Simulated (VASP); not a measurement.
# C3OH6 in VASP: notebook

One molecule, C3OH6, is run at these levels: RPBE, RPBE+D3(BJ); tasks: single point.

Program: VASP 6.6.1. These are calculated values, not measurements. Logs are shortened: lines on timing, memory, paths and dates and some standing lists are left out, and cuts for length are marked.

**1. Starting point**

The cell holds a molecule in a box, 10 atoms: a = 14.540 Å, b = 15.040 Å, c = 15.540 Å, α = 90.00°, β = 90.00°, γ = 90.00°.

**2. Single point, RPBE**

File INCAR:

```
ALGO = Normal ; EDIFF = 1E-6
ENCUT = 400 ; GGA = RP
ISIF = 2 ; ISMEAR = 0
ISYM = 0 ; LASPH = T
LCHARG = F ; LREAL = F
LWAVE = F ; NELM = 80
PREC = Accurate ; SIGMA = 0.01
```

File KPOINTS:

```
k-points
0
Gamma
  1 1 1
```

File POSCAR:

```
H6C3O                                   
1.0
   14.5400302121      0.0000000000      0.0000000000
    0.0000000000     15.0400302121      0.0000000000
    0.0000000000      0.0000000000     15.5400302121
  C               O               H             
     3     1     6
Selective dynamics
Direct
     0.5207390532999980    0.5036083180999995    0.5799292641000022   F   F   F
     0.5250961847643876    0.5360809906467936    0.4878240960142607   T   T   T
     0.4661044188896558    0.4867785329015653    0.4233047524707906   T   T   T
     0.5737511905390182    0.5989321543333479    0.4666183344468344   T   T   T
     0.5412308802325381    0.4331739424525299    0.5831609464980246   T   T   T
     0.5656876740000394    0.5435436301322499    0.6212570461231652   T   T   T
     0.4494598110892772    0.5070140494368180    0.6037235202604840   T   T   T
     0.3932881703048973    0.4897134303694075    0.4426592206581373   T   T   T
     0.4744129106074506    0.5155602749362244    0.3589606414389351   T   T   T
     0.4849928571597731    0.4158615729103861    0.4220957073149085   T   T   T
```

Potentials or basis: VASP PAW PBE potentials, release 64 (C, O, H).

On the command line:

```
$ cat potpaw_PBE.64/C/POTCAR potpaw_PBE.64/O/POTCAR potpaw_PBE.64/H/POTCAR > POTCAR
$ mpirun -np 4 vasp_gam > vasp.out
```

OUTCAR:

```text
EDIFF = 1E-6
   ENCUT = 400
   GGA = RP
   ISIF = 2
   ISMEAR = 0
   ISYM = 0
   LASPH = T
   LREAL = F
   NELM = 80
   PREC = Accurate

 ion  position               nearest neighbor table
   1  0.521  0.504  0.580-   6 1.10   7 1.10   5 1.10   2 1.51
   2  0.525  0.536  0.488-   4 1.23   3 1.51   1 1.51
   3  0.466  0.487  0.423-   9 1.10   8 1.10  10 1.10   2 1.51
   4  0.574  0.599  0.467-   2 1.23
   5  0.541  0.433  0.583-   1 1.10
   6  0.566  0.544  0.621-   1 1.10
   7  0.449  0.507  0.604-   1 1.10
   8  0.393  0.490  0.443-   3 1.10
   9  0.474  0.516  0.359-   3 1.10
  10  0.485  0.416  0.422-   3 1.10

IMPORTANT INFORMATION: All symmetrisations will be switched off!
NOSYMM: (Re-)initialisation of all symmetry stuff for point group C_1.

----------------------------------------------------------------------------------------

                                     Primitive cell

  volume of cell :    3398.3326

  direct lattice vectors                    reciprocal lattice vectors
    14.540030212  0.000000000  0.000000000     0.068775648  0.000000000  0.000000000
     0.000000000 15.040030212  0.000000000     0.000000000  0.066489228  0.000000000
     0.000000000  0.000000000 15.540030212     0.000000000  0.000000000  0.064349939

  length of vectors
    14.540030212 15.040030212 15.540030212     0.068775648  0.066489228  0.064349939

  position of ions in fractional coordinates (direct lattice)
     0.520739053  0.503608318  0.579929264
     0.525096185  0.536080991  0.487824096
     0.466104419  0.486778533  0.423304752
     0.573751191  0.598932154  0.466618334
     0.541230880  0.433173942  0.583160946
     0.565687674  0.543543630  0.621257046
     0.449459811  0.507014049  0.603723520
     0.393288170  0.489713430  0.442659221
     0.474412911  0.515560275  0.358960641
     0.484992857  0.415861573  0.422095707

  ion indices of the primitive-cell ions
   primitive index   ion index
                 1           1
                 2           2
                 3           3
                 4           4
                 5           5
                 6           6
                 7           7
                 8           8
                 9           9
                10          10

----------------------------------------------------------------------------------------

 KPOINTS: k-points

Automatic generation of k-mesh.
 Grid dimensions read from file:
 generate k-points for:    1    1    1

 Generating k-lattice:

  Cartesian coordinates                     Fractional coordinates (reciprocal lattice)
     0.068775648  0.000000000  0.000000000     1.000000000  0.000000000  0.000000000
     0.000000000  0.066489228  0.000000000     0.000000000  1.000000000  0.000000000
     0.000000000  0.000000000  0.064349939     0.000000000  0.000000000  1.000000000

  Length of vectors
     0.068775648  0.066489228  0.064349939

  Shift w.r.t. Gamma in fractional coordinates (k-lattice)
     0.000000000  0.000000000  0.000000000

 Subroutine IBZKPT returns following result:
 ===========================================

 Found      1 irreducible k-points:

 Following reciprocal coordinates:
            Coordinates               Weight
  0.000000  0.000000  0.000000      1.000000
   k-points           NKPTS =      1   k-points in BZ     NKDIM =      1   number of bands    NBANDS=     20
   number of dos      NEDOS =    301   number of ions     NIONS =     10
   total plane-waves  NPLWV = ******
   dimension x,y,z NGX =    96 NGY =   98 NGZ =  108
   dimension x,y,z NGXF=   192 NGYF=  196 NGZF=  216
   ions per type =               3   1   6
   NGX,Y,Z   is equivalent  to a cutoff of  10.98, 10.83, 11.55 a.u.
   NGXF,Y,Z  is equivalent  to a cutoff of  21.95, 21.66, 23.11 a.u.
 SYSTEM =  unknown system
   PREC   = accura    normal or accurate (medium, high low for compatibility)
   ISTART =      0    job   : 0-new  1-cont  2-samecut
   ICHARG =      2    charge: 1-file 2-atom 10-const
   ISPIN  =      1    spin polarized calculation?
   LNONCOLLINEAR =      F non collinear calculations
   LSORBIT =      F    spin-orbit coupling
   LASPH  =      T    aspherical Exc in radial PAW
   ENCUT  =  400.0 eV  29.40 Ry    5.42 a.u.  23.71 24.53 25.34*2*pi/ulx,y,z
   NELM   =     80;   NELMIN=  2; NELMDL= -5     # of ELM steps
   EDIFF  = 0.1E-05   stopping-criterion for ELM
   LREAL  =      F    real-space projection
   EDIFFG = 0.1E-04   stopping-criterion for IOM
   NSW    =      0    number of steps for IOM
   IBRION =     -1    ionic relax: 0-MD 1-quasi-New 2-CG
   NFREE  =      0    steps in history (QN), initial steepest desc. (CG)
   ISIF   =      2    stress and relaxation
   ISYM   =      0    0-nonsym 1-usesym 2-fastsym
   POTIM  = 0.5000    time-step for ionic-motion
   TEBEG  =    0.0;   TEEND  =   0.0 temperature during run
   PSTRESS=    0.0 pullay stress
   NELECT =      24.0000    total number of electrons
   NUPDOWN=      -1.0000    fix difference up-down
   EMIN   =  10.00;   EMAX   =-10.00  energy-range for DOS
   EFERMI =   0.00;   METHOD = LEGACY
   ISMEAR =     0;   SIGMA  =   0.01  broadening in eV -4-tet -1-fermi 0-gaus
   EFERMI_NEDOS =   21; number of points for ismear=-14 and -15
   IALGO  =     38    algorithm
   IMIX   =      4    mixing-type and parameters
     AMIX     =   0.40;   BMIX     =  1.00
     AMIX_MAG =   1.60;   BMIX_MAG =  1.00
  volume/ion in A,a.u.               =     339.83      2293.31
  Fermi-wavevector in a.u.,A,eV,Ry     =   0.314092  0.593547  1.342265  0.098654
  Thomas-Fermi vector in A             =   1.195039
   LORBIT       =      0    0 simple, 1 ext, 2 COOP (PROOUT), +10 PAW based schemes
   GGA     = RP    functional components
   LHFCALC =     F    Hartree Fock is set to
   AEXX    =    0.0000 exact exchange contribution
   IVDW    =     0    specifies the selected vdW correction
   LEPSILON=     F    determine dielectric tensor
   LRPA    =     F    only Hartree local field effects (RPA)
 non-spin polarized calculation
 Gauss-broadening in eV      SIGMA  =   0.01
  energy-cutoff  :      400.00
  volume of cell :     3398.33
 maximum number of plane-waves:     30867
 NGX is ok and might be reduce to    96
   NGX = 47   NGY = 49   NGZ = 51

 number of electron      23.9999997 magnetization

 Free energy of the ion-electron system (eV)
  ---------------------------------------------------
  ext. energy  EPLUGINS =         0.00000000
  ---------------------------------------------------
  free energy    TOTEN  =       -55.14885499 eV

  energy without entropy =      -55.14885499  energy(sigma->0) =      -55.14885499

 E-fermi :  -5.4715     XC(G=0):  -0.4382

 val. band max:       -5.5276079218   @ k =   0.0000   0.0000   0.0000
 cond. band min:      -1.5778421964   @ k =   0.0000   0.0000   0.0000
 fundamental gap:      3.9497657255
 Fermi energy:        -5.4714728695

 k-point     1 :       0.0000    0.0000    0.0000
  band No.  band energies     occupation
      1     -25.8848      2.00000
      2     -19.0586      2.00000
      3     -17.5066      2.00000
      4     -12.9845      2.00000
      5     -11.2134      2.00000
      6     -11.0934      2.00000
      7     -10.8553      2.00000
      8      -9.7209      2.00000
      9      -9.3801      2.00000
     10      -9.0953      2.00000
     11      -8.4143      2.00000
     12      -5.5276      2.00000
     13      -1.5778      0.00000
     14      -0.7220      0.00000
     15       0.0887      0.00000
     16       0.2176      0.00000
     17       0.3046      0.00000
     18       0.3944      0.00000
     19       0.5056      0.00000
     20       0.6432      0.00000

------------------------ aborting loop because EDIFF is reached ----------------------------------------

  FORCE on cell =-STRESS in cart. coord.  units (eV):
  Direction    XX          YY          ZZ          XY          YZ          ZX
  --------------------------------------------------------------------------------------
  -------------------------------------------------------------------------------------
  Total       -0.8441772     -0.6857183     -0.6569223      0.3891965     -0.1217129      0.0224859
  in kB       -0.3979957     -0.3232886     -0.3097125      0.1834905     -0.0573827      0.0106012
  external PRESSURE =      -0.3436656 kB  Pullay stress =       0.0000000 kB

 VOLUME and BASIS-vectors are now :
 -----------------------------------------------------------------------------
  energy-cutoff  :      400.00
  volume of cell :     3398.33
      direct lattice vectors                 reciprocal lattice vectors
    14.540030212  0.000000000  0.000000000     0.068775648  0.000000000  0.000000000
     0.000000000 15.040030212  0.000000000     0.000000000  0.066489228  0.000000000
     0.000000000  0.000000000 15.540030212     0.000000000  0.000000000  0.064349939

 POSITION                                       TOTAL-FORCE (eV/Angst)
 -----------------------------------------------------------------------------------
      7.57156      7.57428      9.01212        -0.012965     -0.074528      0.210075
      7.63491      8.06267      7.58080        -0.045817     -0.065193      0.033968
      6.77717      7.32116      6.57817        -0.122627     -0.095814     -0.178349
      8.34236      9.00796      7.25126         0.240792      0.321702     -0.112262
      7.86951      6.51495      9.06234         0.014630     -0.042689      0.034965
      8.22512      8.17491      9.65435         0.019919      0.016530      0.024667
      6.53516      7.62551      9.38188        -0.032796     -0.003173      0.046288
      5.71842      7.36530      6.87894        -0.052214     -0.002667     -0.012254
      6.89798      7.75404      5.57826        -0.011019     -0.006774     -0.022047
      7.05181      6.25457      6.55938         0.002098     -0.047394     -0.025050
 -----------------------------------------------------------------------------------
    total drift:                                0.000260     -0.000793      0.000123

  FREE ENERGIE OF THE ION-ELECTRON SYSTEM (eV)
  ---------------------------------------------------
  free  energy   TOTEN  =       -55.1488549877 eV

  energy  without entropy=      -55.1488549877  energy(sigma->0) =      -55.14885499
```

Run time: 28 s. Hardware: 4 MPI ranks of AMD EPYC 9R45 (Zen 5), shared host; peak memory 0.6 GiB.

Results:

```yaml
Free_energy: -55.1489 eV
Largest_force: 0.417 eV/Å
Gap_between_the_frontier_levels: 3.95 eV
```

Forces in eV/Å, atoms in the order of the input:
```
C   -0.013 -0.075  0.210
C   -0.046 -0.065  0.034
C   -0.123 -0.096 -0.178
O    0.241  0.322 -0.112
H    0.015 -0.043  0.035
H    0.020  0.017  0.025
H   -0.033 -0.003  0.046
H   -0.052 -0.003 -0.012
H   -0.011 -0.007 -0.022
H    0.002 -0.047 -0.025
```

Levels at points of the mesh, in eV from the valence-band top:
```
           k point  band 8  band 9  band 10  band 11  band 12  band 13  band 14  band 15  band 16  band 17
(0.00, 0.00, 0.00)   -4.19   -3.85    -3.57    -2.89     0.00     3.95     4.81     5.62     5.75     5.83
```

Caveat: the cutoff is under 1.25 times the usual one of these potentials, so pressure, stress and relaxed cells hold a basis-set (Pulay) error; the standard files for N, O and F lose accuracy on very short bonds; the PAW data sets were made with another functional, which shifts forces and pressure a little.

**3. Single point, RPBE+D3(BJ)**

File INCAR:

```
ALGO = Normal ; EDIFF = 1E-6
ENCUT = 400 ; GGA = RP
ISIF = 2 ; ISMEAR = 0
ISYM = 0 ; IVDW = 12
LASPH = T ; LCHARG = F
LREAL = F ; LWAVE = F
NELM = 80 ; PREC = Accurate
SIGMA = 0.01
```

KPOINTS is that of step 2.

POSCAR is that of step 2.

Potentials or basis: VASP PAW PBE potentials, release 64 (C, O, H).

On the command line:

```
$ cat potpaw_PBE.64/C/POTCAR potpaw_PBE.64/O/POTCAR potpaw_PBE.64/H/POTCAR > POTCAR
$ mpirun -np 4 vasp_gam > vasp.out
```

OUTCAR:

```text
EDIFF = 1E-6
   ENCUT = 400
   GGA = RP
   ISIF = 2
   ISMEAR = 0
   ISYM = 0
   IVDW = 12
   LASPH = T
   LREAL = F
   NELM = 80
   PREC = Accurate
 IVDW          = 12

 ion  position               nearest neighbor table
   1  0.521  0.504  0.580-   6 1.10   7 1.10   5 1.10   2 1.51
   2  0.525  0.536  0.488-   4 1.23   3 1.51   1 1.51
   3  0.466  0.487  0.423-   9 1.10   8 1.10  10 1.10   2 1.51
   4  0.574  0.599  0.467-   2 1.23
   5  0.541  0.433  0.583-   1 1.10
   6  0.566  0.544  0.621-   1 1.10
   7  0.449  0.507  0.604-   1 1.10
   8  0.393  0.490  0.443-   3 1.10
   9  0.474  0.516  0.359-   3 1.10
  10  0.485  0.416  0.422-   3 1.10

IMPORTANT INFORMATION: All symmetrisations will be switched off!
NOSYMM: (Re-)initialisation of all symmetry stuff for point group C_1.

----------------------------------------------------------------------------------------

                                     Primitive cell

  volume of cell :    3398.3326

  direct lattice vectors                    reciprocal lattice vectors
[... 140 lines left out ...]
      3     -17.5066      2.00000
      4     -12.9845      2.00000
      5     -11.2134      2.00000
      6     -11.0934      2.00000
[... 12 lines left out ...]
     19       0.5056      0.00000
     20       0.6432      0.00000

------------------------ aborting loop because EDIFF is reached ----------------------------------------

 Edisp (eV)   -0.79387

 E8    (eV) :    -0.3362

  FORCE on cell =-STRESS in cart. coord.  units (eV):
  Direction    XX          YY          ZZ          XY          YZ          ZX
  --------------------------------------------------------------------------------------
  -------------------------------------------------------------------------------------
  Total      -1.05483    -0.91259    -1.24590     0.26408    -0.12268    -0.10113
  in kB      -0.49731    -0.43025    -0.58739     0.12451    -0.05784    -0.04768
  external pressure =       -0.50 kB  Pullay stress =        0.00 kB

 VOLUME and BASIS-vectors are now :
 -----------------------------------------------------------------------------
  energy-cutoff  :      400.00
  volume of cell :     3398.33
      direct lattice vectors                 reciprocal lattice vectors
    14.540030212  0.000000000  0.000000000     0.068775648  0.000000000  0.000000000
     0.000000000 15.040030212  0.000000000     0.000000000  0.066489228  0.000000000
     0.000000000  0.000000000 15.540030212     0.000000000  0.000000000  0.064349939

 POSITION                                       TOTAL-FORCE (eV/Angst)
 -----------------------------------------------------------------------------------
      7.57156      7.57428      9.01212        -0.027085     -0.062771      0.110412
      7.63491      8.06267      7.58080        -0.078833     -0.109269      0.049313
      6.77717      7.32116      6.57817        -0.076556     -0.064909     -0.093471
      8.34236      9.00796      7.25126         0.180953      0.241790     -0.084448
      7.86951      6.51495      9.06234         0.001515     -0.013074     -0.002955
      8.22512      8.17491      9.65435         0.007929      0.013799     -0.015886
      6.53516      7.62551      9.38188        -0.013148     -0.000827      0.000506
      5.71842      7.36530      6.87894        -0.009724      0.006974      0.012001
      6.89798      7.75404      5.57826         0.003081     -0.001213      0.017481
      7.05181      6.25457      6.55938         0.011868     -0.010501      0.007048
 -----------------------------------------------------------------------------------
    total drift:                                0.000260     -0.000793      0.000123

  FREE ENERGIE OF THE ION-ELECTRON SYSTEM (eV)
  ---------------------------------------------------
  free  energy   TOTEN  =       -55.9427298703 eV

  energy  without entropy=      -55.9427298703  energy(sigma->0) =      -55.94272987
```

OSZICAR:

```text
N       E                     dE             d eps       ncg     rms          rms(c)
DAV:   1     0.155362713087E+03    0.15536E+03   -0.56578E+03    56   0.532E+02
DAV:   2     0.203525826213E+02   -0.13501E+03   -0.13161E+03    68   0.118E+02
DAV:   3    -0.527380174001E+02   -0.73091E+02   -0.72938E+02    64   0.687E+01
[... 17 lines left out ...]
DAV:  21    -0.551488384314E+02   -0.12334E-04   -0.33469E-07    36   0.265E-03    0.476E-04
DAV:  22    -0.551488492019E+02   -0.10770E-04   -0.17420E-07    36   0.182E-03    0.301E-04
DAV:  23    -0.551488524062E+02   -0.32043E-05   -0.42849E-08    36   0.873E-04    0.155E-04
DAV:  24    -0.551488544240E+02   -0.20178E-05   -0.28587E-08    32   0.671E-04    0.581E-05
DAV:  25    -0.551488549877E+02   -0.56368E-06   -0.68022E-09    32   0.370E-04
   1 F= -.55942730E+02 E0= -.55942730E+02  d E =-.116461E-15
```

Wall time 27 s (4 MPI ranks of AMD EPYC 9R45 (Zen 5), shared host); peak memory 0.6 GiB.

What came out:

```
Free energy                     : -55.9427 eV
Largest force                   : 0.314 eV/Å
Gap between the frontier levels : 3.95 eV
Dispersion energy per atom      : -0.079 eV
```

Forces in eV/Å, atoms in the order of the input:
```
C   -0.027 -0.063  0.110
C   -0.079 -0.109  0.049
C   -0.077 -0.065 -0.093
O    0.181  0.242 -0.084
H    0.002 -0.013 -0.003
H    0.008  0.014 -0.016
H   -0.013 -0.001  0.001
H   -0.010  0.007  0.012
H    0.003 -0.001  0.017
H    0.012 -0.011  0.007
```

Caveat: the cutoff is under 1.25 times the usual one of these potentials, so pressure, stress and relaxed cells hold a basis-set (Pulay) error; the standard files for N, O and F lose accuracy on very short bonds; the PAW data sets were made with another functional, which shifts forces and pressure a little.
